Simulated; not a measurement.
Method: DFT PBE, scalar-relativistic, plane waves, PAW. The screen uses 420 eV, coarse Γ-centred meshes (up to 0.6 Å⁻¹ on the start cell), Gaussian smearing of 0.2 eV, tolerances of 0.08 eV/Å and 0.8 GPa and 16 steps at most, with the symmetry of each start kept. No spin polarisation. Energies are free energies per atom, good to about 0.1 eV/atom between metallic cells, end volumes are rough, and groups of ends are read at 0.1 Å.

Two trial cells of Cu3Mo2, not yet relaxed:

A.

```
CELL_PARAMETERS angstrom
3.98169 0.00000 0.00000
-1.99084 3.44824 0.00000
0.00000 0.00000 4.93866
ATOMIC_POSITIONS crystal
Cu 0.66667 0.33333 0.24227
Cu 0.66667 0.33333 0.75773
Cu 0.00000 0.00000 0.50000
Mo 0.00000 0.00000 0.00000
Mo 0.33333 0.66667 0.50000
```

B.

```
CELL_PARAMETERS angstrom
1.65321 0.95448 8.13749
-1.65321 0.95448 8.13749
0.00000 -1.90896 8.13749
ATOMIC_POSITIONS crystal
Cu 0.78255 0.78255 0.78255
Cu 0.21745 0.21745 0.21745
Cu 0.00000 0.00000 0.00000
Mo 0.60420 0.60420 0.60420
Mo 0.39580 0.39580 0.39580
```

Problem. Does the order of the two change on relaxation?

Solution. As given, A is lower by 0.52 eV/atom. Relaxed, B is lower by 0.52 eV/atom, so the order turns round. A goes from P-6m2 at 13.6 Å³/atom to P-6m2 at 14.8 Å³/atom and gains 0.06 eV/atom. B goes from R-3m at 15.4 Å³/atom to R-3m at 13.8 Å³/atom and gains 1.10 eV/atom. The closest pair in A goes from Cu–Mo at 2.30 Å to Cu–Mo at 2.37 Å. The closest pair in B goes from Cu–Mo at 2.31 Å to Cu–Cu at 2.59 Å. At the end: counting all near atoms (those within 1.25 times the shortest distance at each site; a plus sign parts nearer from farther groups; a slash parts the counts of unlike sites), A has Cu 11, Mo 8/3+6 and B has Cu 12, Mo 12. The lowest end among all the guesses of this search lies 0.22 eV/atom under the better of the two.

Run times: of two of the runs behind this (PBE cell relaxation; inputs of 5 atoms), the shorter needed 16 s of wall time and the longer 2 min, on one thread of Intel Xeon Platinum 8259CL (Skylake/Cascade Lake). Launch command: `dft run input.yaml --threads 1 --pin off --max-ram 2560MiB --backend cpu --events-out ev --progress --plain --runs-dir out`. The hosts were shared, and the program was a development build.
